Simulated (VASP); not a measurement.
# AlN (P6_3mc) in VASP: relaxation of cell and atoms with PBEsol

Aim: the relaxation of cell and atoms of AlN with PBEsol.

All numbers are computed with VASP 6.6.1; they aren't measurements. Logs are shortened: lines on timing, memory, paths and dates and some standing lists are left out, and cuts for length are marked.

## Step 1: Starting point

The structure is hexagonal, space group P6_3mc (No. 186). Conventional cell: a = 3.114 Å, b = 3.114 Å, c = 4.983 Å, α = 90.00°, β = 90.00°, γ = 120.00°. Al (site symmetry 3m) is surrounded by 4 N at 1.89 to 1.90 Å. N (site symmetry 3m) is surrounded by 4 Al at 1.89 to 1.90 Å.

The cell was built by a generator and needn't be a form met in nature.

## Step 2: Relaxation of cell and atoms, PBEsol

INCAR

```
SYSTEM = AlN
ALGO = Normal
EDIFF = 1E-7
EDIFFG = -0.005
ENCUT = 600
GGA = PS
IBRION = 2
ISIF = 3
ISMEAR = 0
LASPH = .True.
LCHARG = .False.
LREAL = .False.
LWAVE = .False.
NELM = 80
NSW = 90
PREC = Accurate
SIGMA = 0.03
```

KPOINTS

```
k-points
0
Gamma
  12 12 5
  0 0 0
```

POSCAR

```
AlN                                     
1.0
    3.1135200728     -0.0000000000      0.0000000000
   -1.5567600415      2.6963874769     -0.0000000000
    0.0000000000      0.0000000000      4.9831638550
  Al              N             
     2     2
Direct
     0.3333333300000021    0.6666666699999979    0.9965736044761041
     0.6666666699999979    0.3333333300000021    0.4965736044761042
     0.3333333300000021    0.6666666699999979    0.3784263955238958
     0.6666666699999979    0.3333333300000021    0.8784263955238959
```

Potentials or basis: VASP PAW PBE potentials, release 64 (Al, N).

Run with:

```console
$ cat potpaw_PBE.64/Al/POTCAR potpaw_PBE.64/N/POTCAR > POTCAR
$ mpirun -np 1 vasp_std > vasp.out
```

OUTCAR:

```text
SYSTEM = AlN
   EDIFF = 1E-7
   EDIFFG = -0.005
   ENCUT = 600
   GGA = PS
   IBRION = 2
   ISIF = 3
   ISMEAR = 0
   LASPH = .True.
   LREAL = .False.
   NELM = 80
   NSW = 90
   PREC = Accurate

 ion  position               nearest neighbor table
   1  0.333  0.667  0.997-   4 1.89   4 1.89   4 1.89   3 1.90   2 3.07   2 3.07   2 3.07   2 3.07
                             2 3.07   2 3.07
   2  0.667  0.333  0.497-   3 1.89   3 1.89   3 1.89   4 1.90   1 3.07   1 3.07   1 3.07   1 3.07
                             1 3.07   1 3.07
   3  0.333  0.667  0.378-   2 1.89   2 1.89   2 1.89   1 1.90
   4  0.667  0.333  0.878-   1 1.89   1 1.89   1 1.89   2 1.90

  LATTYP: Found a hexagonal cell.
 ALAT       =     3.1135200728
 C/A-ratio  =     1.6004919636

  Lattice vectors:

 A1 = (   3.1135200728,   0.0000000000,   0.0000000000)
 A2 = (  -1.5567600415,   2.6963874769,   0.0000000000)
 A3 = (   0.0000000000,   0.0000000000,   4.9831638550)

Analysis of symmetry for initial positions (statically):
=====================================================================
 Subroutine PRICEL returns:
 Original cell was already a primitive cell.

 Routine SETGRP: Setting up the symmetry group for a
 hexagonal supercell.

 Subroutine GETGRP returns: Found 12 space group operations
 (whereof  6 operations were pure point group operations)
 out of a pool of 24 trial point group operations.

The static configuration has the point symmetry C_3v.
 The point group associated with its full space group is C_6v.

Analysis of symmetry for dynamics (positions and initial velocities):
=====================================================================
 Subroutine PRICEL returns:
 Original cell was already a primitive cell.

 Routine SETGRP: Setting up the symmetry group for a
 hexagonal supercell.

 Subroutine GETGRP returns: Found 12 space group operations
 (whereof  6 operations were pure point group operations)
 out of a pool of 24 trial point group operations.

The dynamic configuration has the point symmetry C_3v.
 The point group associated with its full space group is C_6v.

 Subroutine INISYM returns: Found 12 space group operations
 (whereof  6 operations are pure point group operations),
 and found     1 'primitive' translations

----------------------------------------------------------------------------------------

                                     Primitive cell

  volume of cell :      41.8349

  direct lattice vectors                    reciprocal lattice vectors
     3.113520073  0.000000000  0.000000000     0.321179879  0.185433290  0.000000000
    -1.556760042  2.696387477  0.000000000     0.000000000  0.370866579  0.000000000
     0.000000000  0.000000000  4.983163855     0.000000000  0.000000000  0.200675721

  length of vectors
     3.113520073  3.113520074  4.983163855     0.370866579  0.370866579  0.200675721

  position of ions in fractional coordinates (direct lattice)
     0.333333330  0.666666670  0.996573604
     0.666666670  0.333333330  0.496573604
     0.333333330  0.666666670  0.378426396
     0.666666670  0.333333330  0.878426396

  ion indices of the primitive-cell ions
   primitive index   ion index
                 1           1
                 2           2
                 3           3
                 4           4

----------------------------------------------------------------------------------------

 KPOINTS: k-points

Automatic generation of k-mesh.
 Grid dimensions read from file:
 generate k-points for:   12   12    5

 Generating k-lattice:

  Cartesian coordinates                     Fractional coordinates (reciprocal lattice)
     0.026764990  0.015452774  0.000000000     0.083333333  0.000000000  0.000000000
     0.000000000  0.030905548  0.000000000     0.000000000  0.083333333  0.000000000
     0.000000000  0.000000000  0.040135144     0.000000000  0.000000000  0.200000000

  Length of vectors
     0.030905548  0.030905548  0.040135144

  Shift w.r.t. Gamma in fractional coordinates (k-lattice)
     0.000000000  0.000000000  0.000000000

 Subroutine IBZKPT returns following result:
 ===========================================

 Found     57 irreducible k-points:

 Following reciprocal coordinates:
            Coordinates               Weight
  0.000000  0.000000  0.000000      1.000000
  0.083333  0.000000  0.000000      6.000000
  0.166667  0.000000  0.000000      6.000000
  0.250000  0.000000  0.000000      6.000000
  0.333333  0.000000  0.000000      6.000000
  0.416667  0.000000  0.000000      6.000000
[... 16 lines left out ...]
  0.250000  0.000000  0.200000     12.000000
  0.333333  0.000000  0.200000     12.000000
 [... further k-points ...]
   k-points           NKPTS =     57   k-points in BZ     NKDIM =     57   number of bands    NBANDS=     12
   number of dos      NEDOS =    301   number of ions     NIONS =      4
   total plane-waves  NPLWV =  31360
   dimension x,y,z NGX =    28 NGY =   28 NGZ =   40
   dimension x,y,z NGXF=    56 NGYF=   56 NGZF=   80
   ions per type =               2   2
   NGX,Y,Z   is equivalent  to a cutoff of  14.95, 14.95, 13.34 a.u.
   NGXF,Y,Z  is equivalent  to a cutoff of  29.90, 29.90, 26.69 a.u.
 SYSTEM =  AlN
   PREC   = accura    normal or accurate (medium, high low for compatibility)
   ISTART =      0    job   : 0-new  1-cont  2-samecut
   ICHARG =      2    charge: 1-file 2-atom 10-const
   ISPIN  =      1    spin polarized calculation?
   LNONCOLLINEAR =      F non collinear calculations
   LSORBIT =      F    spin-orbit coupling
   LASPH  =      T    aspherical Exc in radial PAW
   ENCUT  =  600.0 eV  44.10 Ry    6.64 a.u.   6.22  6.22  9.95*2*pi/ulx,y,z
   NELM   =     80;   NELMIN=  2; NELMDL= -5     # of ELM steps
   EDIFF  = 0.1E-06   stopping-criterion for ELM
   LREAL  =      F    real-space projection
   EDIFFG = -.5E-02   stopping-criterion for IOM
   NSW    =     90    number of steps for IOM
   IBRION =      2    ionic relax: 0-MD 1-quasi-New 2-CG
   NFREE  =      1    steps in history (QN), initial steepest desc. (CG)
   ISIF   =      3    stress and relaxation
   ISYM   =      2    0-nonsym 1-usesym 2-fastsym
   POTIM  = 0.5000    time-step for ionic-motion
   TEBEG  =    0.0;   TEEND  =   0.0 temperature during run
   PSTRESS=    0.0 pullay stress
   NELECT =      16.0000    total number of electrons
   NUPDOWN=      -1.0000    fix difference up-down
   EMIN   =  10.00;   EMAX   =-10.00  energy-range for DOS
   EFERMI =   0.00;   METHOD = LEGACY
   ISMEAR =     0;   SIGMA  =   0.03  broadening in eV -4-tet -1-fermi 0-gaus
   EFERMI_NEDOS =   21; number of points for ismear=-14 and -15
   IALGO  =     38    algorithm
   IMIX   =      4    mixing-type and parameters
     AMIX     =   0.40;   BMIX     =  1.00
     AMIX_MAG =   1.60;   BMIX_MAG =  1.00
  volume/ion in A,a.u.               =      10.46        70.58
  Fermi-wavevector in a.u.,A,eV,Ry     =   1.188325  2.245608 19.212998  1.412116
  Thomas-Fermi vector in A             =   2.324457
   LORBIT       =      0    0 simple, 1 ext, 2 COOP (PROOUT), +10 PAW based schemes
   GGA     = PS    functional components
   LHFCALC =     F    Hartree Fock is set to
   AEXX    =    0.0000 exact exchange contribution
   IVDW    =     0    specifies the selected vdW correction
   LEPSILON=     F    determine dielectric tensor
   LRPA    =     F    only Hartree local field effects (RPA)
 conjugate gradient relaxation of ions
 non-spin polarized calculation
 Gauss-broadening in eV      SIGMA  =   0.03
  energy-cutoff  :      600.00
  volume of cell :       41.83
 maximum number of plane-waves:      1418
 NGX is ok and might be reduce to    28
   NGX = 13   NGY = 13   NGZ = 19

--------------------------------------- Ionic step        1  -------------------------------------------

 number of electron      16.0000001 magnetization

 Free energy of the ion-electron system (eV)
  ---------------------------------------------------
  ext. energy  EPLUGINS =         0.00000000
  ---------------------------------------------------
  free energy    TOTEN  =       -31.31573425 eV

  energy without entropy =      -31.31573425  energy(sigma->0) =      -31.31573425

------------------------ aborting loop because EDIFF is reached ----------------------------------------

  FORCE on cell =-STRESS in cart. coord.  units (eV):
  Direction    XX          YY          ZZ          XY          YZ          ZX
  --------------------------------------------------------------------------------------
  -------------------------------------------------------------------------------------
  Total       -0.0332648     -0.0332648     -0.0092941      0.0000000      0.0000000      0.0000000
  in kB       -1.2739620     -1.2739620     -0.3559429      0.0000000      0.0000000      0.0000000
  external PRESSURE =      -0.9679556 kB  Pullay stress =       0.0000000 kB
[... 61 lines left out ...]
  energy  without entropy=      -31.3157389054  energy(sigma->0) =      -31.31573891

--------------------------------------- Ionic step        3  -------------------------------------------

 number of electron      16.0000001 magnetization

 Free energy of the ion-electron system (eV)
  ---------------------------------------------------
  ext. energy  EPLUGINS =         0.00000000
  ---------------------------------------------------
  free energy    TOTEN  =       -31.31574658 eV

  energy without entropy =      -31.31574658  energy(sigma->0) =      -31.31574658

 E-fermi :   6.2081     XC(G=0): -11.1028

 val. band max:        6.0567660823   @ k =   0.0000   0.0000   0.0000
 cond. band min:      10.1758678238   @ k =   0.0000   0.0000   0.0000
 fundamental gap:      4.1191017415
 Fermi energy:         6.2080591481

 k-point     1 :       0.0000    0.0000    0.0000
  band No.  band energies     occupation
      1      -9.1089      2.00000
      2      -6.9276      2.00000
      3       0.0033      2.00000
      4       5.1802      2.00000
      5       5.1802      2.00000
      6       5.8341      2.00000
      7       5.8341      2.00000
      8       6.0568      2.00000
      9      10.1759      0.00000
     10      12.6125      0.00000
     11      16.5545      0.00000
     12      17.0832      0.00000
[... 331 lines left out ...]
 k-point    24 :       0.3333    0.0000    0.2000
  band No.  band energies     occupation
      1      -7.7326      2.00000
      2      -6.5620      2.00000
      3       1.0520      2.00000
      4       2.0643      2.00000
      5       2.7882      2.00000
      6       4.2949      2.00000
      7       5.2649      2.00000
      8       5.3449      2.00000
      9      11.6851      0.00000
     10      12.5735      0.00000
     11      14.5738      0.00000
     12      16.0887      0.00000

 [... further k-points ...]

------------------------ aborting loop because EDIFF is reached ----------------------------------------

  FORCE on cell =-STRESS in cart. coord.  units (eV):
  Direction    XX          YY          ZZ          XY          YZ          ZX
  --------------------------------------------------------------------------------------
  -------------------------------------------------------------------------------------
  Total        0.0049843      0.0049843     -0.0069262     -0.0000000      0.0000000     -0.0000000
  in kB        0.1909870      0.1909870     -0.2653959     -0.0000000      0.0000000     -0.0000000
  external PRESSURE =       0.0388594 kB  Pullay stress =       0.0000000 kB
[... 19 lines left out ...]
  FREE ENERGIE OF THE ION-ELECTRON SYSTEM (eV)
  ---------------------------------------------------
  free  energy   TOTEN  =       -31.3157465798 eV

  energy  without entropy=      -31.3157465798  energy(sigma->0) =      -31.31574658

 reached required accuracy - stopping structural energy minimisation
```

Run time: 51 s. Hardware: 1 thread of Intel Xeon Platinum 8259CL at 2.50GHz (Skylake/Cascade Lake), shared host; peak memory 0.19 GiB.

Results:

```yaml
Free_energy: -31.3157 eV
Relaxed_volume: 10.45 Å³/atom
Relaxed_cell: a = 3.113 Å, b = 3.113 Å, c = 4.983 Å, α = 90.00°, β = 90.00°, γ = 120.00°
Space_group_after_relaxing_to_0.05_Å: P6_3mc (No. 186)
Energy_gained_by_relaxing: 0.0 meV/atom
Ionic_steps: 3
Pressure_after_relaxing: 0.0 GPa
Band_gap_on_the_k_mesh: 4.12 eV, direct
```

Final structure:
```
Al N
1.0
     3.11281    0.00000    0.00000
    -1.55640    2.69577    0.00000
     0.00000    0.00000    4.98284
Al N
2 2
Direct
  0.33333 0.66667 0.99653
  0.66667 0.33333 0.49653
  0.33333 0.66667 0.37847
  0.66667 0.33333 0.87847
```

Caveat: the PAW data sets were made with another functional, which shifts forces and pressure a little; an odd mesh through Γ misses points on the zone boundary, where band edges often lie. Expect the measured gap to be larger: semilocal functionals such as PBEsol lack the derivative discontinuity.
